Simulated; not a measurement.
# TiSeTe: the cell at several levels of theory, part 2 of 3

The system is a free-standing Janus 2H monolayer of TiSeTe, a generated structure that needn't be the ground state.

Plane waves.

### 4 Relaxing with PBEsol

The cell of step 2 is the starting point.

input.yaml

```yaml
crystal:
  lattice:
    - [3.6235831318, 0.0, 0.0]
    - [-1.8117915659, 3.1381150449, 0.0]
    - [0.0, 0.0, 31.2814271632]
  atoms:
    - { symbol: Ti, position: [0.3333333333, 0.6666666667, 0.2923705729] }
    - { symbol: Se, position: [0.6666666667, 0.3333333333, 0.339414445] }
    - { symbol: Te, position: [0.6666666667, 0.3333333333, 0.2313469568] }
  periodic: [true, true, false]
kpoints:
  mp_grid: { grid: [12, 12, 1] }
hamiltonian:
  xc: pbesol
scf:
  occupations: { method: fermi_dirac, width: 0.02 }
relax:
  f_tol: 0.005
  cell: {}
```

Command:

```bash
dft run input.yaml --threads 4 --pin off --max-ram 5529MiB --backend cpu --events-out ev --progress --plain --runs-dir out
```

The log of the run:

```text
Warning: RAYON_NUM_THREADS=4 ignored (pool sized by the plan → 4); use --threads N
Engine: dft, x86_64-unknown-linux-gnu
Pseudopotentials: kind: paw
Pseudopotential: Ti, paw, valence charge 12, recommended cutoff 420 eV (normal), Ti.paw
Pseudopotential: Se, paw, valence charge 16, recommended cutoff 420 eV (normal), Se.paw
Pseudopotential: Te, paw, valence charge 16, recommended cutoff 420 eV (normal), Te.paw
Functional definition: PBEsol
  exchange = pbesol_x
  correlation = pbesol_c
Crystal: 3 atoms, lattice volume = 355.708 Å³
Basis set: ecut = 420 eV, 6873 PW (Γ), exchange–correlation on 50×50×432 points (8 copies of the dense FFT grid, shifted against one another)
Bands: 27, of which v1, the nominal top of the filled ones, is band 22 counted from 1 (21 counted from 0)
Symmetry: 6 space group operations
Space group: P3m1 (ITA 156), of the structure as read, at distance tolerance 7.1e-5 Å
k-points: 19 of 144 (time reversal used)
Non-local potential: Ti, projectors of the file, l = 0: 3, l = 1: 2, l = 2: 3, l = 3: 1
Non-local potential: Se, projectors of the file, l = 0: 2, l = 1: 2, l = 2: 3, l = 3: 1
Non-local potential: Te, projectors of the file, l = 0: 2, l = 1: 2, l = 2: 2, l = 3: 2
PAW form: soft (Blöchl's): semilocal exchange-correlation on the pseudo side does not see the compensation charge
PAW frozen core: Ti, regenerated for the run's functional, and the local potential with it (the file was generated under x = pbe(κ = 0.804, μ = 0.2195149727645171), c = pbe(β = 0.06672455060314922))
PAW frozen core: Se, regenerated for the run's functional, and the local potential with it (the file was generated under x = pbe(κ = 0.804, μ = 0.2195149727645171), c = pbe(β = 0.06672455060314922))
PAW frozen core: Te, regenerated for the run's functional, and the local potential with it (the file was generated under x = pbe(κ = 0.804, μ = 0.2195149727645171), c = pbe(β = 0.06672455060314922))
PAW one-centre angular grid: Ti, 590 points (default); XC on 64 Gauss nodes
PAW one-centre angular grid: Se, 590 points (default); XC on 64 Gauss nodes
PAW one-centre angular grid: Te, 590 points (default); XC on 64 Gauss nodes
Initial density: superposition of atomic densities (neutral atoms: chi_scale 0, normalization atom), corrected by the library's trained network
Initial wavefunctions: pseudopotential atomic-orbital guess
Functional: x = pbesol(κ = 0.804, μ = 0.12345679012345678), c = pbesol(β = 0.046)
SCF iter   1: F=—  HF=-14802.016999 eV  |F-HF|=—  |Δ(HF+E_count)|=         —  Δρ=3.83e-3  dr2=4.92e-1  ethr=1.77e-3  ⟨swp⟩=15.3  Hψ=3472  notcnv=0
preconditioner: auto → Resta (q_TF=auto, 1.926 Å⁻¹)  ε∞=2.4  [insulator: Δε(μ)=0.245 eV  Ē_g=6.618 eV  σ=0.020 eV  W_gap=0.99  n_scr=18 (ndim 8)  ℏωp=7.9 eV  f_vac=0.766  D(μ)=0.01/eV (n_scr^D=0)  ε∞_Penn≈2.4  vacuum switching on, ρ_ref=3.2e-3 e/Å³]
SCF iter   2: F=—  HF=-14802.134478 eV  |F-HF|=—  |Δ(HF+E_count)|=   1.17e-1  Δρ=8.21e-3  dr2=2.38e0  ethr=1.12e-3  ⟨swp⟩=3.9  Hψ=984  notcnv=0  defer=6  recentre
preconditioner: auto → LDOS  [insulator: Δε(μ)=0.050 eV  Ē_g=6.517 eV  σ=0.020 eV  W_gap=0.53  n_scr=18 (ndim 8)  ℏωp=7.9 eV  f_vac=0.766  D(μ)=2.26/eV (n_scr^D=10)  ε∞_Penn≈2.5  β→1.0]
SCF iter   3: F=—  HF=-14801.986581 eV  |F-HF|=—  |Δ(HF+E_count)|=   1.48e-1  Δρ=2.20e-3  dr2=1.17e-1  ethr=1.12e-3  ⟨swp⟩=3.8  Hψ=949  notcnv=0  defer=5
SCF iter   4: F=—  HF=-14801.978889 eV  |F-HF|=—  |Δ(HF+E_count)|=   7.69e-3  Δρ=1.02e-3  dr2=8.83e-3  ethr=2.67e-4  ⟨swp⟩=2.9  Hψ=880  notcnv=0  defer=6
SCF iter   5: F=—  HF=-14801.977847 eV  |F-HF|=—  |Δ(HF+E_count)|=   1.04e-3  Δρ=2.58e-4  dr2=3.52e-4  ethr=2.01e-5  ⟨swp⟩=2.9  Hψ=828  notcnv=0  defer=6
SCF iter   6: F=—  HF=-14801.977861 eV  |F-HF|=—  |Δ(HF+E_count)|=   1.44e-5  Δρ=1.48e-4  dr2=1.98e-4  ethr=8.01e-7  ⟨swp⟩=3.3  Hψ=1097  notcnv=0  defer=6
SCF iter   7: F=—  HF=-14801.977811 eV  |F-HF|=—  |Δ(HF+E_count)|=   5.00e-5  Δρ=3.37e-5  dr2=6.47e-6  ethr=4.49e-7  ⟨swp⟩=2.8  Hψ=955  notcnv=0  defer=6
SCF iter   8: F=—  HF=-14801.977855 eV  |F-HF|=—  |Δ(HF+E_count)|=   4.39e-5  Δρ=1.36e-5  dr2=7.29e-7  ethr=1.47e-8  ⟨swp⟩=3.2  Hψ=1064  notcnv=0  defer=6
SCF iter   9: F=—  HF=-14801.977855 eV  |F-HF|=—  |Δ(HF+E_count)|=   4.32e-7  Δρ=5.05e-6  dr2=1.56e-7  ethr=1.66e-9  ⟨swp⟩=3.1  Hψ=1066  notcnv=0  defer=6
SCF iter  10: F=-14801.977855 eV  HF=-14801.977855 eV  |F-HF|=1.28e-8  |Δ(HF+E_count)|=   9.07e-8  Δρ=1.07e-6  dr2=3.24e-9  ethr=2.27e-10  ⟨swp⟩=6.9  Hψ=2111  notcnv=0
SCF 1 converged in 10 iterations: F = -14801.977855 eV  dr2 = 3.24e-9
relax step   1: F+E_penalty+E_count = -14801.97785540 eV  Δ(F+E_penalty+E_count) = +0.000e0 eV  max|allowed force component| = 3.167e-1 eV/Å  Δτ_max = 0.0000 Å  P = -2.110 N/m  Ω = 355.708 Å³  fix = [c, alpha, beta]  reactions: c +0.000 N/m  (10 SCF iters, dr2 threshold 1.00e-7 eV, accepted)
Crystal: 3 atoms, lattice volume = 344.800 Å³
Basis set: ecut = 420 eV, 6675 PW (Γ), exchange–correlation on 50×50×432 points (8 copies of the dense FFT grid, shifted against one another)
Initial density: handed on by an earlier stage of this run
Initial wavefunctions: those handed on with the density
iter 1 solved again at ethr=2.53e-4 eV; its pass at ethr=3.10e-3 eV (dr2=1.12e-1 eV) is discarded
SCF iter   1: F=—  HF=-14802.013258 eV  |F-HF|=—  |Δ(HF+E_count)|=         —  Δρ=3.22e-3  dr2=1.12e-1  ethr=2.53e-4  ⟨swp⟩=2.0  Hψ=3797  notcnv=0
preconditioner: auto → LDOS  [insulator: Δε(μ)=0.101 eV  Ē_g=6.753 eV  σ=0.020 eV  W_gap=0.82  n_scr=18 (ndim 8)  ℏωp=8.0 eV  f_vac=0.767  D(μ)=0.37/eV (n_scr^D=4)  ε∞_Penn≈2.4  β→1.0]
SCF iter   2: F=—  HF=-14802.025978 eV  |F-HF|=—  |Δ(HF+E_count)|=   1.27e-2  Δρ=4.51e-3  dr2=2.28e-1  ethr=2.53e-4  ⟨swp⟩=3.8  Hψ=942  notcnv=0
SCF iter   3: F=—  HF=-14802.004758 eV  |F-HF|=—  |Δ(HF+E_count)|=   2.12e-2  Δρ=1.38e-3  dr2=1.74e-2  ethr=2.53e-4  ⟨swp⟩=2.8  Hψ=764  notcnv=0  defer=1
SCF iter   4: F=—  HF=-14802.002202 eV  |F-HF|=—  |Δ(HF+E_count)|=   2.56e-3  Δρ=2.11e-4  dr2=7.29e-4  ethr=3.96e-5  ⟨swp⟩=3.0  Hψ=869  notcnv=0  defer=3
SCF iter   5: F=—  HF=-14802.002045 eV  |F-HF|=—  |Δ(HF+E_count)|=   1.57e-4  Δρ=8.17e-5  dr2=1.22e-4  ethr=1.66e-6  ⟨swp⟩=3.3  Hψ=982  notcnv=0  defer=3
SCF iter   6: F=—  HF=-14802.002059 eV  |F-HF|=—  |Δ(HF+E_count)|=   1.50e-5  Δρ=2.37e-5  dr2=2.12e-5  ethr=2.76e-7  ⟨swp⟩=3.1  Hψ=841  notcnv=0  defer=3
SCF iter   7: F=—  HF=-14802.002059 eV  |F-HF|=—  |Δ(HF+E_count)|=   4.85e-7  Δρ=1.43e-5  dr2=1.49e-6  ethr=4.82e-8  ⟨swp⟩=3.3  Hψ=850  notcnv=0  defer=3
SCF iter   8: F=-14802.002059 eV  HF=-14802.002059 eV  |F-HF|=1.56e-7  |Δ(HF+E_count)|=   1.22e-7  Δρ=4.46e-6  dr2=1.98e-7  ethr=6.82e-10  ⟨swp⟩=7.6  Hψ=2257  notcnv=0
SCF 2 converged in 8 iterations: F = -14802.002059 eV  dr2 = 1.98e-7
relax step   2: F+E_penalty+E_count = -14802.00205897 eV  Δ(F+E_penalty+E_count) = -2.420e-2 eV  max|allowed force component| = 3.540e-1 eV/Å  Δτ_max = 0.0362 Å  P = +0.002 N/m  Ω = 344.800 Å³  energy of the carried Pulay correction = +2.795e-4 eV  fix = [c, alpha, beta]  reactions: c +0.000 N/m  (8 SCF iters, dr2 threshold 3.00e-7 eV, accepted)
Crystal: 3 atoms, lattice volume = 339.874 Å³
Basis set: ecut = 420 eV, 6591 PW (Γ), exchange–correlation on 50×50×432 points (8 copies of the dense FFT grid, shifted against one another)
iter 1 solved again at ethr=3.99e-5 eV; its pass at ethr=3.10e-3 eV (dr2=1.76e-2 eV) is discarded
SCF iter   1: F=—  HF=-14802.012169 eV  |F-HF|=—  |Δ(HF+E_count)|=         —  Δρ=1.18e-3  dr2=1.75e-2  ethr=3.99e-5  ⟨swp⟩=3.0  Hψ=3686  notcnv=0
preconditioner: auto → LDOS  [metal: Δε(μ)=0.045 eV  Ē_g=6.823 eV  σ=0.020 eV  W_gap=0.49  n_scr=18 (ndim 8)  ℏωp=8.1 eV  f_vac=0.764  D(μ)=2.06/eV (n_scr^D=10)  β→1.0]
SCF iter   2: F=—  HF=-14802.012860 eV  |F-HF|=—  |Δ(HF+E_count)|=   6.91e-4  Δρ=8.55e-4  dr2=2.58e-2  ethr=3.98e-5  ⟨swp⟩=3.6  Hψ=1093  notcnv=0
SCF iter   3: F=—  HF=-14802.010453 eV  |F-HF|=—  |Δ(HF+E_count)|=   2.41e-3  Δρ=3.12e-4  dr2=1.42e-3  ethr=3.98e-5  ⟨swp⟩=3.3  Hψ=780  notcnv=0
SCF iter   4: F=—  HF=-14802.010427 eV  |F-HF|=—  |Δ(HF+E_count)|=   2.53e-5  Δρ=1.09e-4  dr2=5.64e-5  ethr=3.22e-6  ⟨swp⟩=3.0  Hψ=795  notcnv=0
SCF iter   5: F=—  HF=-14802.010468 eV  |F-HF|=—  |Δ(HF+E_count)|=   4.05e-5  Δρ=3.40e-5  dr2=3.94e-6  ethr=1.28e-7  ⟨swp⟩=3.0  Hψ=868  notcnv=0
SCF iter   6: F=—  HF=-14802.010472 eV  |F-HF|=—  |Δ(HF+E_count)|=   4.43e-6  Δρ=9.68e-6  dr2=3.56e-7  ethr=8.96e-9  ⟨swp⟩=3.4  Hψ=1090  notcnv=0
SCF iter   7: F=-14802.010473 eV  HF=-14802.010473 eV  |F-HF|=1.14e-7  |Δ(HF+E_count)|=   5.15e-7  Δρ=3.86e-6  dr2=3.90e-8  ethr=6.82e-10  ⟨swp⟩=6.8  Hψ=2023  notcnv=0
SCF 3 converged in 7 iterations: F = -14802.010473 eV  dr2 = 3.90e-8
relax step   3: F+E_penalty+E_count = -14802.01047270 eV  Δ(F+E_penalty+E_count) = -8.414e-3 eV  max|allowed force component| = 3.218e-2 eV/Å  Δτ_max = 0.0389 Å  P = +0.055 N/m  Ω = 339.874 Å³  energy of the carried Pulay correction = +4.085e-4 eV  fix = [c, alpha, beta]  reactions: c +0.000 N/m  (7 SCF iters, dr2 threshold 3.00e-7 eV, accepted)
Crystal: 3 atoms, lattice volume = 340.877 Å³
iter 1 solved again at ethr=1.19e-6 eV; its pass at ethr=3.10e-3 eV (dr2=5.24e-4 eV) is discarded
SCF iter   1: F=—  HF=-14802.010664 eV  |F-HF|=—  |Δ(HF+E_count)|=         —  Δρ=1.57e-4  dr2=5.35e-4  ethr=1.19e-6  ⟨swp⟩=4.0  Hψ=3750  notcnv=0
preconditioner: auto → LDOS  [insulator: Δε(μ)=0.084 eV  Ē_g=6.808 eV  σ=0.020 eV  W_gap=0.72  n_scr=18 (ndim 8)  ℏωp=8.0 eV  f_vac=0.765  D(μ)=1.45/eV (n_scr^D=8)  ε∞_Penn≈2.4  β→1.0]
SCF iter   2: F=—  HF=-14802.010823 eV  |F-HF|=—  |Δ(HF+E_count)|=   1.59e-4  Δρ=2.57e-4  dr2=2.59e-3  ethr=1.19e-6  ⟨swp⟩=2.2  Hψ=887  notcnv=0  recentre
SCF iter   3: F=—  HF=-14802.010621 eV  |F-HF|=—  |Δ(HF+E_count)|=   2.02e-4  Δρ=5.04e-5  dr2=5.56e-5  ethr=1.19e-6  ⟨swp⟩=3.0  Hψ=989  notcnv=0
SCF iter   4: F=—  HF=-14802.010664 eV  |F-HF|=—  |Δ(HF+E_count)|=   4.30e-5  Δρ=1.45e-5  dr2=8.18e-7  ethr=1.26e-7  ⟨swp⟩=2.8  Hψ=678  notcnv=0
SCF iter   5: F=-14802.010665 eV  HF=-14802.010664 eV  |F-HF|=2.50e-7  |Δ(HF+E_count)|=   5.37e-7  Δρ=4.39e-6  dr2=5.21e-8  ethr=1.47e-10  ⟨swp⟩=5.7  Hψ=2760  notcnv=0
SCF 4 converged in 5 iterations: F = -14802.010665 eV  dr2 = 5.21e-8
relax step   4: F+E_penalty+E_count = -14802.01066458 eV  Δ(F+E_penalty+E_count) = -1.919e-4 eV  max|allowed force component| = 4.097e-3 eV/Å  Δτ_max = 0.0047 Å  P = +0.002 N/m  Ω = 340.877 Å³  energy of the carried Pulay correction = +3.821e-4 eV  fix = [c, alpha, beta]  reactions: c +0.000 N/m  (5 SCF iters, dr2 threshold 6.47e-8 eV, accepted)
Basis set: ecut = 420 eV, 6591 PW (Γ), exchange–correlation on 48×48×432 points (8 copies of the dense FFT grid, shifted against one another)
Initial wavefunctions: pseudopotential atomic-orbital guess (no wavefunctions were taken with the density)
iter 1 solved again at ethr=1.43e-6 eV; its pass at ethr=3.10e-3 eV (dr2=6.31e-4 eV) is discarded
SCF iter   1: F=—  HF=-14802.010216 eV  |F-HF|=—  |Δ(HF+E_count)|=         —  Δρ=1.76e-5  dr2=2.27e-7  ethr=1.43e-6  ⟨swp⟩=5.5  Hψ=5200  notcnv=0
eigensolver tolerance schedule: the retry pair's looser diagonalisation over-reported the residual by 2774.28 of it (diagonalisation noise at an unbounded share of the residual, at the tolerance the schedule requests for it); recorded, not acted on — ethr = c·dr2/N_el stays at c = 1.0e-1
preconditioner: auto → LDOS  [insulator: Δε(μ)=0.082 eV  Ē_g=6.809 eV  σ=0.020 eV  W_gap=0.72  n_scr=18 (ndim 8)  ℏωp=8.0 eV  f_vac=0.765  D(μ)=1.49/eV (n_scr^D=8)  ε∞_Penn≈2.4  β→1.0]
SCF iter   2: F=—  HF=-14802.010275 eV  |F-HF|=—  |Δ(HF+E_count)|=   5.84e-5  Δρ=7.10e-6  dr2=1.94e-7  ethr=5.16e-10  ⟨swp⟩=4.9  Hψ=1532  notcnv=0
SCF iter   3: F=—  HF=-14802.010275 eV  |F-HF|=—  |Δ(HF+E_count)|=   1.30e-7  Δρ=2.16e-6  dr2=7.37e-8  ethr=4.41e-10  ⟨swp⟩=2.6  Hψ=969  notcnv=0
SCF iter   4: F=—  HF=-14802.010275 eV  |F-HF|=—  |Δ(HF+E_count)|=  7.89e-10  Δρ=1.30e-6  dr2=4.82e-8  ethr=1.67e-10  ⟨swp⟩=3.0  Hψ=907  notcnv=0
SCF iter   5: F=—  HF=-14802.010275 eV  |F-HF|=—  |Δ(HF+E_count)|=   4.00e-9  Δρ=4.69e-7  dr2=3.98e-9  ethr=1.09e-10  ⟨swp⟩=1.8  Hψ=606  notcnv=0
SCF iter   6: F=—  HF=-14802.010275 eV  |F-HF|=—  |Δ(HF+E_count)|=  6.13e-10  Δρ=1.33e-7  dr2=1.35e-10  ethr=9.04e-12  ⟨swp⟩=3.5  Hψ=974  notcnv=0
SCF iter   7: F=—  HF=-14802.010275 eV  |F-HF|=—  |Δ(HF+E_count)|=   1.38e-9  Δρ=5.87e-8  dr2=3.87e-11  ethr=1.00e-12  ⟨swp⟩=1.9  Hψ=627  notcnv=0
SCF iter   8: F=-14802.010275 eV  HF=-14802.010275 eV  |F-HF|=2.64e-10  |Δ(HF+E_count)|=  3.55e-10  Δρ=2.22e-8  dr2=1.42e-12  ethr=1.00e-12  ⟨swp⟩=9.4  Hψ=2775  notcnv=0
SCF 5 converged in 8 iterations: F = -14802.010275 eV  dr2 = 1.42e-12
relax step   5: F+E_penalty+E_count = -14802.01027460 eV  Δ(F+E_penalty+E_count) = +3.900e-4 eV  max|allowed force component| = 4.058e-3 eV/Å  Δτ_max = 0.0000 Å  P = +0.003 N/m  Ω = 340.877 Å³  fix = [c, alpha, beta]  reactions: c +0.000 N/m  stress off target by 2.82e-3 N/m on what of the cell is left free  SCF on the basis re-selected at this cell (its energy is not comparable with the rows above)  (8 SCF iters)
basis re-selected at this cell: Δ(F+E_penalty+E_count) = +3.900e-4 eV, ΔP = +0.001 N/m vs the last step (what re-selecting the basis moved, of the pressure what is left beyond the Pulay correction that the steps carried, after the strain that the cell walked since its last selection, with what the two solves' SCF thresholds leave and, on support functions, any second-order correction that the steps lacked; it is no measure of the basis error at this ecutwfc). The dense FFT grid was sized anew with the basis: this SCF ran on 24×24×216 points, the steps before it on 25×25×216, so part of this shift can come from that change (see relax.cell in the input reference). This SCF's stress stands 2.82e-3 N/m from its target on what of the cell is left free (relax.cell.stress_2d_tol is 5.00e-2 N/m) and its largest allowed force component is 4.06e-3 eV/Å (relax.f_tol is 5.00e-3 eV/Å): within both
SCF converged after 8 iterations
Free energy (F): -14802.010275 eV
Harris-Foulkes:  -14802.010275 eV  (|F-HF|=2.64e-10)
Internal energy: -14802.008312 eV  (E = F + TS)
E sigma→0 (E₀):  -14802.009294 eV
Entropy (-TS):   -0.001962 eV (-0.654 meV/atom)
Fermi energy:    -5.261231 eV
--- Per-component energies (eV) ---
  E_band       = -1454.246755
  E_kinetic    = 573.322832
  E_local      = -101969.915447  (includes V_loc(G=0)·N_el)
  E_nonlocal   = -891.412237
  E_hartree    = 50745.532281
  E_xc         = -324.410832
  E_vxc        = -325.032972  (∫ρ·V_xc dr)
  E_paw        = -7474.746345  (= ΣΔE_a)
  E_vpaw       = -332.272829  (= ΣTr[D̂ρ^β])
  E_aug_tail   = -0.000654  (compensation charges beyond the density's cutoff)
  E_ewald      = 44538.099438
  E_core_change = 1.522650  (= ΣΔE_core)
  E_smearing   = -0.001962  (= −TS)
  E_closure    = -0.000000  (closes the sum)
  Σ components = -14802.010275   (vs F -14802.010275, Δ=0.00e0)
--- Forces (eV/Å), atoms counted from 1 ---
  atom   1  Ti     0.00000000    -0.00000000     0.00079925
  atom   2  Se     0.00000000    -0.00000000    -0.00405782
  atom   3  Te     0.00000000    -0.00000000     0.00325870
  max |Σ_I F_I| component: 1.27e-7 eV/Å
--- 2D stress c σ (N/m, compression-positive) ---
        0.002820       0.000000       0.000000
        0.000000       0.002820       0.000000
        0.000000       0.000000       0.000000
  P = ½ c Tr σ = 0.0028 N/m
--- Relaxed structure (4 steps of the walk, 4 accepted, 1 SCFs on fresh bases) ---
  F+E_penalty+E_count = -14802.01027460 eV   max|allowed force component| = 4.058e-3 eV/Å   (the final SCF, on the basis selected at the relaxed cell)
  cell:  # Å, volume = 340.8771 Å³
    - [3.547237735885134, -5.650694426143673e-18, -1.3417741194858873e-128]
    - [-1.773618867942567, 3.071997992539321, -4.6072752743748033e-128]
    - [-1.1583178268928326e-127, -5.261389345159256e-127, 31.2814271632]
  atoms:
    - { symbol: Ti, position: [0.33333333333333337, 0.6666666666666667, 0.29235848694816735] }
    - { symbol: Se, position: [0.6666666666666667, 0.33333333333333337, 0.33936712661196294] }
    - { symbol: Te, position: [0.6666666666666667, 0.33333333333333337, 0.2314063611398697] }
```

Run time: 6.8 s. Hardware: 4 threads of AMD EPYC 9R45 (Zen 5), shared host; peak memory 0.79 GiB.

Ionic steps:

| step | energy change (meV/atom) | largest force (eV/Å) | area (Å²/atom) |
| --- | --- | --- | --- |
| 1 | 0.0 | 0.3167 | 3.790 |
| 2 | -8.1 | 0.3540 | 3.674 |
| 3 | -10.9 | 0.0322 | 3.622 |
| 4 | -10.9 | 0.0041 | 3.632 |
| 5 | -10.8 | 0.0041 | 3.632 |

The table lists every geometry solved, with passes on a fresh basis, whose energies don't compare exactly with the rows above.

|  | before | after | change |
| --- | --- | --- | --- |
| a (Å) | 3.624 | 3.547 | -2.11 % |
| area (Å²/atom) | 3.790 | 3.632 | -4.17 % |
| shortest distance (Å) | 2.558 | 2.521 | -1.43 % |
| thickness (Å) | 3.381 | 3.377 | -0.003 Å |

[end of part 2 of 3]
